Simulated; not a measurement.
**Si on Ni(111): change of the work function**

How does Si on the hcp site change the work function of Ni(111) as the layer fills?

Method: plane-wave DFT, PBE-D3(BJ), built-in PAW.

Report form: the programs' logs are mostly left out.

**1. Starting point**

The cell holds 4 atoms: 4 Ni. Its edges and angles: a = 2.489 Å, b = 2.489 Å, c = 24.097 Å, α = 90.0°, β = 90.0°, γ = 60.0°. Vacuum lies along c.

**2. The clean slab**

The bare slab comes first, as the zero from which every change is counted. The two lowest layers are held at bulk places and the upper ones relax. The dipole correction removes the false field that a one-sided slab makes across the periodic vacuum, so each face gets a flat vacuum level of its own.

The input, input.yaml:

```yaml
crystal:
  lattice:
    - [2.4890158698, 0.0, 0.0]
    - [1.2445079349, 2.1555509736, 0.0]
    - [0.0, 0.0, 24.0968188426]
  atoms:
    - { symbol: Ni, position: [0.0, 0.0, 0.3734932839], spin: 0.7 }
    - { symbol: Ni, position: [0.3333333333, 0.3333333333, 0.4578310946], spin: 0.7 }
    - { symbol: Ni, position: [0.6666666667, 0.6666666667, 0.5421689054], spin: 0.7 }
    - { symbol: Ni, position: [0.0, 0.0, 0.6265067161], spin: 0.7 }
magnetization:
  spin_polarized: true
kpoints:
  mp_grid: { grid: [14, 14, 1] }
hamiltonian:
  xc: pbe
  dispersion: d3bj
scf:
  occupations: { method: fermi_dirac, width: 0.1 }
  convergence: { dr2_threshold: 1.0e-08 }
efield:
  axis: 3
  dipole_correction: true
  ramp_position: 0.97
  ramp_width: 0.06
relax:
  f_tol: 0.02
  max_steps: 60
  constraints: [{ sites: [0, 1] }]
output:
  write_potential: true
  write_density: true
  volumetric_format: npy
```

Run with:

```sh
$ dft run input.yaml --threads 8 --pin off --max-ram 12288MiB --backend cpu --events-out ev --progress --plain --runs-dir out
```

The job ended after 30 s (8 threads of Intel Xeon Platinum 8259CL at 2.50GHz (Skylake/Cascade Lake), shared host; peak memory 0.74 GiB).

Step by step:

| step | energy less that of the first step (eV) | largest force component (eV/Å) |
| --- | --- | --- |
| 1 | 0.0000 | 0.2167 |
| 2 | -0.0059 | 0.1266 |
| 3 | -0.0087 | 0.0058 |

The run keeps the 6 symmetry operations that it works with, so distortions that break them were not tested.

The atoms that moved most (Å):

```csv
atom,dx,dy,dz,length
Ni4,0.000,0.000,-0.078,0.078
Ni3,0.000,0.000,-0.040,0.040
```

The relaxed structure:

```cif
data_structure
_symmetry_space_group_name_H-M 'P 1'
_symmetry_Int_Tables_number 1
_cell_length_a 2.4890
_cell_length_b 2.4890
_cell_length_c 24.0968
_cell_angle_alpha 90.000
_cell_angle_beta 90.000
_cell_angle_gamma 60.000
_cell_volume 129.28
loop_
_atom_site_label
_atom_site_type_symbol
_atom_site_fract_x
_atom_site_fract_y
_atom_site_fract_z
_atom_site_occupancy
Ni1 Ni 0.00000 0.00000 0.37349 1
Ni2 Ni 0.33333 0.33333 0.45783 1
Ni3 Ni 0.66667 0.66667 0.54052 1
Ni4 Ni 0.00000 0.00000 0.62325 1
```

Numbers from this step:

```
energy at zero smearing   : -23358.9539 eV
total moment              : 2.642 μB
site moments              : 0.6981, 0.7045, 0.7051, 0.7004 μB
work function, upper face : 5.068 eV
dipole along the normal   : 3.79e-4 e·Å
```

Running mean over 2.032 Å of the planar mean; the ramp of the sawtooth is left out. Table of electron's electrostatic potential energy less the Fermi level by z:

| z (Å) | electron's electrostatic potential energy less the Fermi level (eV) |
| --- | --- |
| 3.0 | 5.08 |
| 3.5 | 5.08 |
| 4.0 | 5.08 |
| 4.5 | 5.08 |
| 5.0 | 5.08 |
| 5.5 | 5.07 |
| 6.0 | 5.03 |
| 6.5 | 4.89 |
| 7.0 | 4.40 |
| 7.5 | 2.24 |
| 8.0 | -3.19 |
| 8.5 | -8.38 |
| 9.0 | -10.0 |
| 9.5 | -10.3 |
| 10.0 | -10.3 |
| 10.5 | -10.4 |
| 11.0 | -10.4 |
| 11.5 | -10.7 |
| 12.0 | -10.9 |
| 12.5 | -10.7 |
| 13.0 | -10.5 |
| 13.5 | -10.6 |
| 14.0 | -10.8 |
| 14.5 | -10.6 |
| 15.0 | -10.1 |
| 15.5 | -8.52 |
| 16.0 | -3.43 |
| 16.5 | 2.11 |
| 17.0 | 4.34 |
| 17.5 | 4.87 |
| 18.0 | 5.02 |
| 18.5 | 5.05 |
| 19.0 | 5.06 |
| 19.5 | 5.07 |
| 20.0 | 5.07 |
| 20.5 | 5.07 |
| 21.0 | 5.07 |

Site moment by atom:

```csv
atom,site moment (μB)
Ni1,0.698
Ni2,0.705
Ni3,0.705
Ni4,0.700
```

The relaxation took 3 steps and lowered the energy by 0.0087 eV; the largest force on the free atoms ends at 0.0058 eV/Å.

The work function of the upper face is 5.07 eV.

**3. The covered slab, k-mesh 7×7×1, coverage 0.25 ML**

System of this step: Si/Ni(111). The cell holds 17 atoms: 16 Ni and 1 Si. Cell: a = 4.978 Å, b = 4.978 Å, c = 26.024 Å, α = 90.0°, β = 90.0°, γ = 60.0°. Vacuum lies along c.

The clean slab as it ended is repeated in the plane and the adsorbate is set on one face; the cell's size fixes the coverage, and the k-mesh shrinks with it to keep the sampling density about even. Adsorbate and upper layers relax, since the dipole depends on the height.

The input, input.yaml:

```yaml
crystal:
  lattice:
    - [4.9780317395, 0.0, 0.0]
    - [2.4890158698, 4.3111019473, 0.0]
    - [0.0, 0.0, 26.0242230792]
  atoms:
    - { symbol: Ni, position: [0.0, 0.0, 0.3458316497], spin: 0.7 }
    - { symbol: Ni, position: [0.1666666667, 0.1666666667, 0.4239232392], spin: 0.7 }
    - { symbol: Ni, position: [0.3333333333, 0.3333333333, 0.500490187], spin: 0.71 }
    - { symbol: Ni, position: [0.0, 0.0, 0.5770915517], spin: 0.7 }
    - { symbol: Ni, position: [0.0, 0.5, 0.3458316497], spin: 0.7 }
    - { symbol: Ni, position: [0.1666666667, 0.6666666667, 0.4239232392], spin: 0.7 }
    - { symbol: Ni, position: [0.3333333333, 0.8333333333, 0.500490187], spin: 0.71 }
    - { symbol: Ni, position: [0.0, 0.5, 0.5770915517], spin: 0.7 }
    - { symbol: Ni, position: [0.5, 0.0, 0.3458316497], spin: 0.7 }
    - { symbol: Ni, position: [0.6666666667, 0.1666666667, 0.4239232392], spin: 0.7 }
    - { symbol: Ni, position: [0.8333333333, 0.3333333333, 0.500490187], spin: 0.71 }
    - { symbol: Ni, position: [0.5, 0.0, 0.5770915517], spin: 0.7 }
    - { symbol: Ni, position: [0.5, 0.5, 0.3458316497], spin: 0.7 }
    - { symbol: Ni, position: [0.6666666667, 0.6666666667, 0.4239232392], spin: 0.7 }
    - { symbol: Ni, position: [0.8333333333, 0.8333333333, 0.500490187], spin: 0.71 }
    - { symbol: Ni, position: [0.5, 0.5, 0.5770915517], spin: 0.7 }
    - { symbol: Si, position: [0.3333333333, 0.3333333333, 0.6541683503] }
magnetization:
  spin_polarized: true
kpoints:
  mp_grid: { grid: [7, 7, 1] }
hamiltonian:
  xc: pbe
  dispersion: d3bj
scf:
  occupations: { method: fermi_dirac, width: 0.1 }
  convergence: { dr2_threshold: 1.0e-08 }
efield:
  axis: 3
  dipole_correction: true
  ramp_position: 0.97
  ramp_width: 0.06
relax:
  f_tol: 0.02
  max_steps: 60
  constraints: [{ sites: [0, 1, 4, 5, 8, 9, 12, 13] }]
output:
  bader: true
  dos: { projected: true, e_range: [-8, 4] }
  write_potential: true
  write_density: true
  volumetric_format: npy
  elf: true
```

The job ended after 5.6 min (8 threads; peak memory 4.8 GiB; 39 min of CPU time).

Step by step:

```csv
step,energy less that of the first step (eV),largest force component (eV/Å)
1,0.0000,2.5191
2,-0.3750,1.4708
3,-0.4979,0.5665
4,-0.5139,0.0760
5,-0.5146,0.0146
```

The run keeps the 6 symmetry operations that it works with, so distortions that break them were not tested.

The atoms that moved most (Å):

| atom | dx | dy | dz | length |
| --- | --- | --- | --- | --- |
| Si17 | 0.000 | 0.000 | -0.333 | 0.333 |
| Ni4 | 0.000 | 0.000 | 0.042 | 0.042 |
| Ni8 | -0.031 | 0.018 | 0.020 | 0.042 |
| Ni16 | 0.031 | 0.018 | 0.020 | 0.042 |
| Ni12 | 0.000 | -0.036 | 0.020 | 0.042 |
| Ni11 | 0.000 | -0.011 | 0.003 | 0.011 |
| Ni7 | -0.009 | 0.005 | 0.003 | 0.011 |
| Ni15 | 0.009 | 0.005 | 0.003 | 0.011 |

The relaxed structure:

```xyz
17
Lattice="4.9780 0.0000 0.0000 2.4890 4.3111 0.0000 0.0000 0.0000 26.0242" Properties=species:S:1:pos:R:3
Ni    0.0000    0.0000    9.0000
Ni    1.2445    0.7185   11.0323
Ni    2.4890    1.4370   13.0151
Ni    0.0000    0.0000   15.0606
Ni    1.2445    2.1556    9.0000
Ni    2.4890    2.8741   11.0323
Ni    3.7243    3.5979   13.0278
Ni    1.2131    2.1737   15.0387
Ni    2.4890    0.0000    9.0000
Ni    3.7335    0.7185   11.0323
Ni    4.9780    1.4264   13.0278
Ni    2.4890   -0.0363   15.0387
Ni    3.7335    2.1556    9.0000
Ni    4.9780    2.8741   11.0323
Ni    6.2318    3.5979   13.0278
Ni    3.7649    2.1737   15.0387
Si    2.4890    1.4370   16.6907
```

Numbers from this step:

```yaml
energy_at_zero_smearing: -94072.6849 eV
total_moment: 8.735 μB
work_function_upper_face: 4.802 eV
work_function_lower_face: 5.065 eV
dipole_along_the_normal: 0.03114 e·Å
step_between_the_vacuum_levels: -0.2626 eV
```

Running mean over 2.032 Å of the planar mean; the ramp of the sawtooth is left out. The electron's electrostatic potential energy less the Fermi level by z:

```
z (Å)  electron's electrostatic potential energy less the Fermi level (eV)
  3.5                                                                 5.07
  4.0                                                                 5.07
  4.5                                                                 5.06
  5.0                                                                 5.06
  5.5                                                                 5.05
  6.0                                                                 5.01
  6.5                                                                 4.88
  7.0                                                                 4.37
  7.5                                                                 2.25
  8.0                                                                -3.19
  8.5                                                                -8.38
  9.0                                                                -10.1
  9.5                                                                -10.3
 10.0                                                                -10.3
 10.5                                                                -10.4
 11.0                                                                -10.4
 11.5                                                                -10.7
 12.0                                                                -10.9
 12.5                                                                -10.7
 13.0                                                                -10.4
 13.5                                                                -10.4
 14.0                                                                -10.5
 14.5                                                                -10.4
 15.0                                                                -10.4
 15.5                                                                -9.98
 16.0                                                                -6.57
 16.5                                                                -1.89
 17.0                                                                0.376
 17.5                                                                 1.77
 18.0                                                                 3.37
 18.5                                                                 4.37
 19.0                                                                 4.68
 19.5                                                                 4.77
 20.0                                                                 4.79
 20.5                                                                 4.80
 21.0                                                                 4.80
 21.5                                                                 4.80
 22.0                                                                 4.80
 22.5                                                                 4.80
```

The density of states has structure finer than the step of the table below, so its rows give means over 0.5 eV, whole bins alone (the curve runs from -8 to 1.98 eV). Peaks (eV: height): total -2.14: 65.1, -1.56: 72.7, -1.50: 55.5, -1.44: 57.5, -1.29: 53.6, -0.63: 70.8, 0.06: 64.9; up -2.14: 42.8, -1.56: 37.5, -1.44: 32.9, -1.11: 29.6, -1.05: 30.4, -0.96: 29.2, -0.57: 39.4; down -1.77: 29.3, -1.56: 35.2, -1.50: 42.0, -1.29: 31.2, -0.63: 32.8, -0.03: 28.7, 0.06: 55.2.

The density of states by energy, zero at the Fermi level; means over each step; values in states/eV a cell:

| energy (eV) | total | up | down |
| --- | --- | --- | --- |
| -7.5 | 1.21 | 0.610 | 0.598 |
| -7.0 | 1.31 | 0.668 | 0.644 |
| -6.5 | 2.14 | 1.02 | 1.12 |
| -6.0 | 2.31 | 1.19 | 1.12 |
| -5.5 | 3.07 | 1.65 | 1.42 |
| -5.0 | 5.74 | 3.52 | 2.23 |
| -4.5 | 10.3 | 6.74 | 3.60 |
| -4.0 | 20.9 | 13.1 | 7.83 |
| -3.5 | 23.4 | 12.3 | 11.1 |
| -3.0 | 26.2 | 14.2 | 12.0 |
| -2.5 | 35.1 | 21.7 | 13.4 |
| -2.0 | 43.7 | 22.6 | 21.1 |
| -1.5 | 46.1 | 21.3 | 24.8 |
| -1.0 | 43.5 | 26.0 | 17.6 |
| -0.5 | 42.8 | 21.4 | 21.4 |
| 0.0 | 29.0 | 3.13 | 25.8 |
| 0.5 | 10.0 | 3.21 | 6.84 |
| 1.0 | 8.53 | 4.52 | 4.01 |
| 1.5 | 5.22 | 1.80 | 3.43 |

Projected DOS per atom over height of the atomic layer and energy from the Fermi level. Layers: Ni4 Ni4 Ni4 Ni4 Si from below.

Ten even steps from '0' (0.02 states/eV) to '9' (3.52 states/eV), each cell a mean:
```
00002
00003
00012
22212
54441
76781
97671
96771
85681
77772
45451
34441
24431
13320
12110
01000
00000
00000
00000
00000
00000
00001
```
Columns: height of the atomic layer (Å) from 9 to 16.7 (not evenly spaced); rows upwards: energy from the Fermi level (eV) from -7.96 to 1.95.

Projected DOS per atom, spin up over height of the atomic layer and energy from the Fermi level. Layers: Ni4 Ni4 Ni4 Ni4 Si from below.

Ten even steps from '_' (0.01 states/eV) to '@' (2.04 states/eV), each cell a mean:
```
________::
________::
________::
______..::
______....
++**####..
@@##**##..
##++****..
##====**..
%%%%##%%::
==++====..
--------..
::====::__
..==--::__
..::::..__
__..______
__________
__________
__________
__________
__________
________..
```
Columns: height of the atomic layer (Å) from 9 to 16.7 (not evenly spaced); rows upwards: energy from the Fermi level (eV) from -7.96 to 1.95.

Projected DOS per atom, spin down over height of the atomic layer and energy from the Fermi level. Layers: Ni4 Ni4 Ni4 Ni4 Si from below.

Ten even steps from '_' (0.01 states/eV) to '@' (1.92 states/eV), each cell a mean:
```
________..
________--
..____..::
------::..
%%%%%%**..
%%++**##..
**++++**..
@@******..
******%%..
--====++::
------==..
::====--..
..----::..
..::::..__
__....____
__________
__________
__________
__________
__________
__________
________..
```
Columns: height of the atomic layer (Å) from 9 to 16.7 (not evenly spaced); rows upwards: energy from the Fermi level (eV) from -7.96 to 1.95.

Site moment by atom:

```
atom  site moment (μB)
 Ni1             0.705
 Ni2             0.698
 Ni3             0.636
 Ni4             0.559
 Ni5             0.696
 Ni6             0.698
 Ni7             0.621
 Ni8             0.246
 Ni9             0.696
Ni10             0.698
Ni11             0.621
Ni12             0.246
Ni13             0.696
Ni14             0.700
Ni15             0.621
Ni16             0.246
Si17            -0.025
```

Spin density in the ca plane at fractional y = 0.331, with atoms of Ni and Si within 0.2 Å of it.

Ten even steps from '0' (0.0 e/Å³) to '9' (1.8 e/Å³), each cell a mean:
```
00000000000000110000000000000000000000000000
00000000000002850000000000000000000000000000
00000000000002630000000000000000000000000000
00000000000000100000000000000000000000000000
00000000000000000000000000000000000000000000
00000000000000000000000000000000000000000000
00000000000000000000000000000000000000000000
00000000000001420000000000000000000000000000
00000000000003950000000000000000000000000000
00000000000001310000000000000000000000000000
00000000000000000000000000000000000000000000
00000000000000000000000000000000000000000000
00000000000000000000000000000000000000000000
```
Columns run along c (16.0 Å, from fractional 0.30 to 0.92 of the cell), rows up along a (5.0 Å). Atoms in or near the plane, at fractional coordinates: Ni at (0.50, 0.33), Ni at (0.50, 0.83), Si at (0.64, 0.33).

Valence density in the ca plane at fractional y = 0.331, with atoms of Ni and Si within 0.2 Å of it. It is the smooth field of the valence electrons, not physical close to the nuclei.

Values in e/Å³, 7 rows by 16 columns, each cell a mean:
```
 0  0  0  0  2 13  0  0  0  0  0  0  0  0  0  0
 0  0  0  0  2 14  0  0  0  0  0  0  0  0  0  0
 0  1  0  1  0  0  0  1  0  0  0  0  0  0  0  0
 0  1  0  1  1  3  0  1  0  0  0  0  0  0  0  0
 0  0  0  0  3 22  0  0  0  0  0  0  0  0  0  0
 0  1  0  1  1  3  0  1  0  0  0  0  0  0  0  0
 0  1  0  1  0  0  0  1  0  0  0  0  0  0  0  0
```
Columns run along c (16.0 Å, from fractional 0.30 to 0.92 of the cell), rows up along a (5.0 Å). Atoms in or near the plane, at fractional coordinates: Ni at (0.50, 0.33), Ni at (0.50, 0.83), Si at (0.64, 0.33).

Electrostatic potential energy in the ca plane at fractional y = 0.331, with atoms of Ni and Si within 0.2 Å of it. With pseudopotentials it is smooth inside the atoms' cores, unlike the true potential.

Ten even steps from '0' (-48 eV) to '9' (8 eV), each cell a mean:
```
99888999888973126888889999999999999999999999
99999999999850003899999999999999999999999999
99999999999860003899999999999999999999999999
99878998778884236888789999999999999999999999
98756888546898788986578999999999999999999999
98645887546898889985578888999999999999999999
99877898778886457987787645789999999999999999
99988999989861004899886200489999999999999999
99999999999850003899985000379999999999999999
99988999888872015898886201589999999999999999
99767898667887568987788756899999999999999999
98645887446899889985578888999999999999999999
98756898657898778986579999999999999999999999
```
Columns run along c (16.0 Å, from fractional 0.30 to 0.92 of the cell; values clipped at the 3rd and 97th percentile), rows up along a (5.0 Å). Atoms in or near the plane, at fractional coordinates: Ni at (0.50, 0.33), Ni at (0.50, 0.83), Si at (0.64, 0.33).

The relaxation took 5 steps and lowered the energy by 0.51 eV; the largest force on the free atoms ends at 0.015 eV/Å.

By hand: a sheet of dipoles makes a step −p/(ε₀A) in the electron's potential. With e/ε₀ = 180.95 V·Å, p = 0.03114 e·Å and A = 21.46 Å², that is −180.95 × (0.03114) / 21.46 = -0.263 eV, and the two vacuum levels of the run differ by -0.263 eV.

The covered face has 4.80 eV, -0.27 eV against the clean one; the bare back face has moved by -0.02 eV, a measure of how thin the slab is.

(Part 1 of 3 ends here.)

[Logs are printed without paths, hosts, clocks, repeated set-up lines and the standing remarks that a program may print on its own settings, such as how far it seeks lower states.]

[Hosts, paths, dates, database ids (printed as entryN), source tags and the programs' standing remarks are cut or masked in the printed files.]

[Maps of the electrostatic potential energy from the program leave out the sawtooth potential of an applied field or a dipole correction, so their vacuum need not be flat; planar profiles and work functions include it.]

[The density of states shown here was stored with 400 of the rows of the run's finer table, so its peaks can read low, often by over a quarter, or be missed, and its means over a window can be off by a tenth or more.]
